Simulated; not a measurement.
## Property card for Cd₃HgO₄

Method: DFT PBE, scalar-relativistic, plane waves, PAW.

Plane waves to 420 eV, a k mesh through Γ of 12×12×4 on the computed 8-atom cell and Gaussian smearing (0.10 eV); no spin polarisation.

The structure is relaxed at this level of theory with its symmetry kept, and needn't be the ground state of this composition.

Space group P4/mmm (No. 123), tetragonal, a = 3.389 Å, c = 9.690 Å. Cd on a site of symmetry 4mm has 6 O at 2.39–2.46 Å; around Cd on a site of symmetry 4/mmm lie 6 O at 2.36–2.40 Å; Hg is surrounded by 6 O at 2.40–2.48 Å; O on a site of symmetry 4/mmm is surrounded by 4 Hg at 2.40 Å and 2 Cd at 2.46 Å; O on a site of symmetry 4mm has 5 Cd at 2.36–2.40 Å and 1 Hg at 2.48 Å; around O on a second site of symmetry 4/mmm lie 6 Cd at 2.39–2.40 Å.

- Volume per atom: 13.91 Å³
- Formation energy from the elements' standard states (uncorrected): -0.783 eV/atom
- Kohn–Sham band gap: none (metal)
- Density of states at the Fermi level: 0.6 states/eV per cell
- Orbital (Löwdin) character within 0.5 eV of the Fermi level: O 2p 79 %, Hg 5d 10 %
- Bader charge by site (e): Cd (2 in the cell) 1.18, Cd (1 in the cell) 1.16, Hg (1 in the cell) 0.90, O (1 in the cell) -0.99, O (2 in the cell) -1.13, O (1 in the cell) -1.17

Spin-orbit coupling is left out, which matters for the bands of heavy elements.

The cell was found from a structure generator's guess, not taken from experiment. Löwdin shares on free-atom orbitals overweight diffuse shells.

Wall time of the runs with 8 atoms in the input, where recorded: PBE cell relaxation, 16 s; PBE single point, 35 s. They ran on 4 threads of Intel Xeon Platinum 8259CL (Skylake/Cascade Lake). Launch command: `dft run input.yaml --threads 4 --pin off --max-ram 8192MiB --backend cpu --events-out ev --progress --plain --runs-dir out`. This isn't a like-for-like benchmark. The hosts were shared with other jobs. The program was a development build.
